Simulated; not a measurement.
The calculation used DFT PBE, scalar-relativistic, plane waves, PAW. Cutoff 420 eV, Γ-centred meshes of about 0.25 Å⁻¹ or finer for metals and 0.3 Å⁻¹ for insulators (2π included), Gaussian smearing. Collinear spin where magnetic atoms keep a moment.

All energies are static (0 K, no zero-point motion).

Two relaxed structures of Zr2NbTe4:

A. (no moments)

```xyz
14
Lattice="10.7689 0.0000 0.0000 0.0000 3.8583 0.0000 -5.4191 0.0000 9.7765" Properties=species:S:1:pos:R:3 pbc="T T T"
Zr    3.3067    2.8937    3.5837
Zr    2.0431    0.9646    6.1928
Zr   -0.8348    0.9646    8.5790
Zr    6.1847    2.8937    1.1976
Nb   -1.5238    0.9646    4.8252
Nb    6.8736    2.8937    4.9514
Te    4.1906    2.8937    6.3436
Te    1.1593    0.9646    3.4329
Te   -3.3714    0.9646    6.9285
Te    8.7212    2.8937    2.8481
Te    2.0031    0.9646    9.1975
Te    3.3468    2.8937    0.5791
Te    5.4767    0.9646    3.2759
Te   -0.1268    2.8937    6.5006
```

B. (ferromagnetic moments up to 0.5 μB)

```xyz
7
Lattice="7.5565 -1.9049 0.0000 7.5565 1.9049 0.0000 -3.3197 0.0000 6.4258" Properties=species:S:1:pos:R:3 pbc="T T T"
Zr    8.9876    0.0000    4.5073
Zr    2.8057    0.0000    1.9185
Nb    0.0000    0.0000    0.0000
Te    0.0773    0.0000    2.8056
Te   11.7160    0.0000    3.6201
Te    5.4240    0.0000    0.2799
Te    6.3693    0.0000    6.1458
```

Question: Which would you expect to be lower, and how large is the difference?

Answer: A is lower, by 79 meV/atom. A has space group P2_1/m (No. 11), 29.0 Å³/atom and no gap on its mesh; B has space group C2/m (No. 12), 26.4 Å³/atom and no gap. Counting Te atoms around Nb and Zr (those within 1.25 times the shortest such distance or 1.15 times the sum of covalent radii, 1.27 where that leaves under three), A and B both have Zr 6, Nb 6. Their magnetic states differ too. The lower one is the more open, so pressure narrows the difference. Both come from trial cells of a structure search.

These runs have no spin–orbit coupling, which can matter for Te. Another magnetic order may lie lower. Cells relaxed within their symmetry can be saddle points.

Timing: two of the runs behind this (PBE cell relaxation; inputs of 7 to 14 atoms) took 17 min of wall time each, on one thread of AMD EPYC 7R43 (Zen 3). Launch command: `dft run input.yaml --threads 1 --pin off --max-ram 2560MiB --backend cpu --events-out ev --progress --plain --runs-dir out`. The hosts were shared, and the program was a development build.
